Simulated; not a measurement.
Computed properties of Y₅LuO₉ (B-type sites, Cm)

All numbers come from an electronic-structure code. Note: simulated data, non-magnetic, for a generated structure that need not be the stable one.

Y₅LuO₉ on the sites of the B-type structure (relaxed group Cm), relaxed with r2SCAN. Y is surrounded by 7 O at 2.23–2.50 Å; Y is surrounded by 7 O at 2.22–2.57 Å; Y is surrounded by 6 O at 2.18–2.46 Å; Y is surrounded by 7 O at 2.24–2.69 Å; Y is surrounded by 7 O at 2.23–2.70 Å; Lu is surrounded by 6 O at 2.14–2.44 Å; O is surrounded by 1 Lu at 2.19 Å and 4 Y at 2.40–2.46 Å; O is surrounded by 1 Lu at 2.14 Å and 3 Y at 2.25 Å (further sites aren't listed).

Space group Cm (No. 8). a = 13.954 Å, b = 3.467 Å, c = 8.585 Å, α = 90.00°, β = 100.54°, γ = 90.00°

| atom | site | symmetry | x | y | z |
| --- | --- | --- | --- | --- | --- |
| Y | 2a | m | 0.1347 | 0.5000 | 0.4867 |
| Y | 2a | m | 0.3642 | 0.0000 | 0.5117 |
| Y | 2a | m | 0.0338 | 0.0000 | 0.8131 |
| Y | 2a | m | 0.1912 | 0.5000 | 0.1375 |
| Y | 2a | m | 0.3112 | 0.0000 | 0.8650 |
| Lu | 2a | m | 0.4693 | 0.5000 | 0.1846 |
| O | 2a | m | 0.1258 | 0.0000 | 0.2809 |
| O | 2a | m | 0.3282 | 0.5000 | 0.0351 |
| O | 2a | m | 0.2898 | 0.5000 | 0.3804 |
| O | 2a | m | 0.4676 | 0.0000 | 0.3358 |
| O | 2a | m | 0.0278 | 0.5000 | 0.6540 |
| O | 2a | m | 0.0018 | 0.5000 | 0.0008 |
| O | 2a | m | 0.1761 | 0.0000 | 0.9698 |
| O | 2a | m | 0.2057 | 0.0000 | 0.6251 |
| O | 2a | m | 0.3729 | 0.5000 | 0.7194 |

Gaps on the r2SCAN cell, each the least over its mesh and the special points:
```json
{"level": "PBE", "k mesh": "8×8×4", "gap (eV)": "3.95", "kind": "indirect", "edges": "Γ → Y₂", "least direct gap (eV)": "4.16"}
{"level": "PBE+SOC", "k mesh": "8×8×4", "gap (eV)": "3.90", "kind": "indirect", "edges": "Γ → Y₂", "least direct gap (eV)": "4.06"}
{"level": "r2SCAN", "k mesh": "8×8×4", "gap (eV)": "4.45", "kind": "indirect", "edges": "Γ → Y₂", "least direct gap (eV)": "4.65"}
{"level": "HSE06", "k mesh": "4×4×2", "gap (eV)": "5.56", "kind": "indirect", "edges": "Γ → Y₂", "least direct gap (eV)": "5.81"}
{"level": "PBE0", "k mesh": "4×4×2", "gap (eV)": "6.31", "kind": "indirect", "edges": "Γ → Y₂", "least direct gap (eV)": "6.55"}
```
PBE: smearing of 0.02 eV; the others have fixed occupations.
Wave cutoffs: 420 eV, 500 eV (r2SCAN).

The HSE06 gap is indirect, 5.56 eV (Γ to Y₂), below the direct gap of 5.81 eV at Y₂–Γ (0.20 of the way from Y₂). Spin-orbit coupling changes the PBE gap by -0.05 eV, to 3.90 eV.

r2SCAN covers 31 % of the step from PBE to HSE06. Spin-orbit coupling moves the least or the direct gap by up to 0.10 eV, so it is at the margin where a tenth of an eV counts. Among these functionals the gap stays indirect.

r2SCAN (ground state on 6×6×4): The clamped-ion dielectric constant comes out as a tensor with principal values 3.94, 4.09, 4.12. Born charges, averaged over directions: Y +3.71 to +3.77, Lu +3.68, O -2.49 to -2.44 e. The program notes that the ground state's band table doesn't vouch for all the bands that the response reads.

Only the levels marked +SOC include spin-orbit coupling.

The meshes of the hybrids are coarse, so their gaps aren't converged to the digits shown.

Cost: 8 timed runs behind this (inputs of 15 atoms) needed 24 s to 4.3 min of wall time each (median 55 s), on one NVIDIA H100 GPU, with 2 threads of AMD EPYC 7R13 (Zen 3). For example: r2SCAN single point, 24 s; PBE band structure, 24 s; PBE relaxation, 52 s; r2SCAN relaxation, 58 s; HSE06 single point, 1.8 min; PBE0 single point, 1.8 min. The times give a sense of scale, and aren't a controlled comparison. The hosts were shared with other jobs. The program was a development build.
